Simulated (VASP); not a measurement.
A run of VASP 6.6.1 is set up as follows.

Contents of INCAR:

```
PREC = Accurate ; ENCUT = 400
EDIFF = 1E-7 ; ISMEAR = 0
SIGMA = 0.02 ; LREAL = False
LASPH = True ; NELM = 100
ALGO = Normal ; ISIF = 2
LWAVE = False ; LCHARG = False
GGA = PE ; ICORELEVEL = 1
```

File KPOINTS:

```
regular mesh
0
Gamma
  2 2 1
```

Contents of POSCAR:

```
Si19O15
1.0
    7.6799969400      0.0000352300      0.0068515500
    0.0000352300      7.6795939000     -0.0789777700
    0.0173134200     -3.8655216700     19.4891854700
Si O
38 30
Direct
    0.3279103400      0.2377303700      0.0250998800
    0.1709329600      0.7659116300      0.0197232600
    0.7291293000      0.2427706800      0.0057920900
    0.7856863000      0.7178535700      0.0081065800
    0.2509378100      0.5132896600      0.9386390900
    0.2465874400      0.0236059800      0.9273508900
    0.7487396100      0.4489364500      0.9321915400
    0.7650480600      0.9534853100      0.9405056400
    0.4984759300      0.4477038600      0.8653605300
    0.5071008600      0.9281282700      0.8694787800
    0.0017974500      0.4352757100      0.8652516800
    0.9954331200      0.9628122600      0.8583371900
    0.5029286600      0.6523039100      0.7915390500
    0.4924134600      0.1528522900      0.8010983400
    0.0050920500      0.6621046600      0.7992778300
    0.9892001300      0.1624827800      0.7852228900
    0.7604855800      0.6277524900      0.7251655300
    0.7288522800      0.1167650800      0.7226381300
    0.2454119600      0.6086149200      0.7247152700
    0.2545963700      0.1212912900      0.7240824600
    0.7465224200      0.8297287800      0.6480352900
    0.7462061500      0.3389420000      0.6591803800
    0.2479007600      0.8311261300      0.6604795200
    0.2520428100      0.3252213800      0.6474985800
    0.0125601000      0.8399046100      0.5864904600
    0.9850316200      0.2504935000      0.5864928300
    0.4824693800      0.7509492700      0.5856434300
    0.5138718300      0.3425979000      0.5840237600
    0.0188501800      0.2915567000      0.1225097000
    0.4868627000      0.7996969600      0.1216325200
    0.2476097000      0.5956491500      0.2108289500
    0.7481342100      0.0934448800      0.2077964900
    0.4991337900      0.3903045700      0.2971805800
    0.9979728400      0.8937148400      0.2975111900
    0.7485980600      0.6881079700      0.3853394100
    0.2482435300      0.1892618800      0.3854156600
    0.9993615200      0.4858237500      0.4733142700
    0.4979832900      0.9866406900      0.4729106700
    0.2759761700      0.4331614000      0.0109652900
    0.1282349700      0.9232121200      0.9795560200
    0.0843556000      0.4819673500      0.1692678500
    0.9085816600      0.1639267400      0.1646199200
    0.5880144000      0.9754037200      0.1654290200
    0.4103321900      0.6630906200      0.1680304300
    0.3426235500      0.4646694600      0.2548980900
    0.1541342100      0.7752197800      0.2543496700
    0.8448575400      0.9651497500      0.2526513100
    0.6510236800      0.2706393900      0.2515511100
    0.5965621600      0.5670839100      0.3411227100
    0.4046592900      0.2589216400      0.3416247800
    0.0925126200      0.0722371700      0.3417713100
    0.9021812800      0.7627191300      0.3417125900
    0.8412058900      0.5500745800      0.4283865600
    0.6543419100      0.8714785900      0.4279141600
    0.3385347800      0.0497878000      0.4283642400
    0.1577529800      0.3748262100      0.4280076600
    0.2035168300      0.2035857500      0.0891076300
    0.8830767900      0.3204993900      0.0622113200
    0.6317370500      0.7082239900      0.0653264900
    0.3147122200      0.8438503600      0.0793489100
    0.5365273900      0.2407143200      0.0457807200
    0.9760977400      0.7283683500      0.0498773600
    0.0631764200      0.6732325100      0.5221250300
    0.9357747800      0.3495961000      0.5221137900
    0.9998354000      0.0302031300      0.5580078900
    0.5657627600      0.1748044100      0.5201849300
    0.4320439400      0.8547804400      0.5229086700
    0.4955657800      0.5314481400      0.5549410500
```

Potentials or basis: VASP PAW PBE potentials, release 64 (Si, O).

The run is started by

```sh
$ cat potpaw_PBE.64/Si/POTCAR potpaw_PBE.64/O/POTCAR > POTCAR
$ mpirun -np 1 vasp_std > vasp.out
```

Q: Estimate the largest force.

A: 0.062 eV/Å.

Q: Estimate the band gap on the k mesh.

A: 1.06 eV, direct.

Core levels (eV, on the scale of the bands):
| atom | levels |
| --- | --- |
| 1 Si | 1s -1777.5, 2s -131.1, 2p -87.2 |
| 2 Si | 1s -1777.4, 2s -131.0, 2p -87.1 |
| 3 Si | 1s -1777.4, 2s -131.0, 2p -87.0 |
| 4 Si | 1s -1777.4, 2s -131.0, 2p -87.0 |
| 5 Si | 1s -1776.5, 2s -130.4, 2p -86.4 |
| 6 Si | 1s -1776.2, 2s -130.1, 2p -86.2 |

 PBE gaps usually lie below the measured ones, often by a third to a half.

The VASP run behind this (68 atoms in its input) took 34 min of wall time on one MPI rank of Intel Xeon 6975P-C (Granite Rapids). The host was shared with other jobs, which can slow a run.
